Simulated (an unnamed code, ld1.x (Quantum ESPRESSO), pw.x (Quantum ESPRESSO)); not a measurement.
# From atom to crystal: PAW potential for W

| Quantity | Value |
| --- | --- |
| Element | tungsten (W) |
| Generator | ld1.x (Quantum ESPRESSO) 7.5 |
| Type | PAW |
| Functional | PBE |
| Relativity | scalar-relativistic |
| Frozen core | [Kr] 4d10 4f14 5s2 |
| Valence charge | 12 |
| Reference configuration | 5p6 5d4 6s2 6p0 |
| Partial waves | 6s (bound): rcut 2.90, rcutus 3.30 bohr; 6s channel at 3 Ry: rcut 2.90, rcutus 3.30 bohr; 5p (bound): rcut 2.36, rcutus 3.16 bohr; 6p (bound, empty): rcut 2.36, rcutus 3.16 bohr; 5d (bound): rcut 3.44, rcutus 3.84 bohr; 5d channel at 0.5 Ry: rcut 3.44, rcutus 3.84 bohr |
| Local potential | all-electron potential smoothed inside 3.16 bohr (lloc = -1) |
| Core correction | none |
| Augmentation charge | BESSEL, radius 2.16 bohr |

Atomic tests: cutoffs needed: 8 Ry and 12 Ry (the cutoffs (Ry, on a coarse ladder) from which the occupation-weighted sum of valence levels, in a spherical-Bessel basis at the reference potential, stays within 10 and 1 mRy of its value at 400 Ry); ghost test: no extra level below or beside the all-electron valence levels (s, p, d, f tested) (spherical-Bessel basis up to 400 Ry, 20 bohr box); configuration tests: test run stopped at test 3 of 7 (negative rho).

Crystal test: sc W in pw.x 7.5, no spin, 12³ k-points, Fermi–Dirac smearing 0.01 Ry, cutoffs 40/320 Ry. The reference is all-electron LAPW (unnamed code) with the same functional, mesh and smearing; V0 and B0 come from Birch–Murnaghan fits to the pressures at five volumes. Errors are pseudo minus all-electron; Δ is the rms difference of the E(V) curves that follow from these fits, minima aligned, over ±6 % about the mean V0. Mesh and smearing are coarse, so the numbers serve the comparison and aren't converged zero-temperature values; the lattice is a test structure that the element need not adopt.

All-electron: a0 = 2.638 Å (V0 = 18.36 Å³/atom), B0 = 216.4 GPa.

Question: How far does the potential miss the all-electron equation of state?

Answer: mean pressure error (GPa): +31.80. The pressure does not cross zero within the volumes sampled, so no fit is given. The largest radius (3.84 bohr) exceeds half the bond length (2.50 bohr), so the spheres overlap, which is one possible source of error among others. This is a poor potential for the solid. Atomic configuration tests: test run stopped at test 3 of 7 (negative rho).

| V (Å³/atom) | P all-electron (GPa) | P pseudo (GPa) |
| --- | --- | --- |
| 17.612 | 9.79 | 46.73 |
| 18.076 | 3.46 | 37.55 |
| 18.539 | -2.09 | 29.47 |
| 19.002 | -6.95 | 22.32 |
| 19.466 | -11.21 | 15.94 |

Question: At the middle volume, how do free energy and pressure move when the wave cutoff is lowered (ecutrho held at 320 Ry)?

Answer:

```json
{"cutoff (Ry)": "18", "shift of F (meV/atom)": "+9.3", "shift of P (GPa)": "-0.05"}
{"cutoff (Ry)": "24", "shift of F (meV/atom)": "+3.9", "shift of P (GPa)": "+0.02"}
{"cutoff (Ry)": "32", "shift of F (meV/atom)": "+1.1", "shift of P (GPa)": "+0.01"}
```

The run at the middle volume (84 k-points, 9 iterations) took about 13 s on one core of a shared host (Neoverse-V1, 64 threads, 495 GiB, load 18).
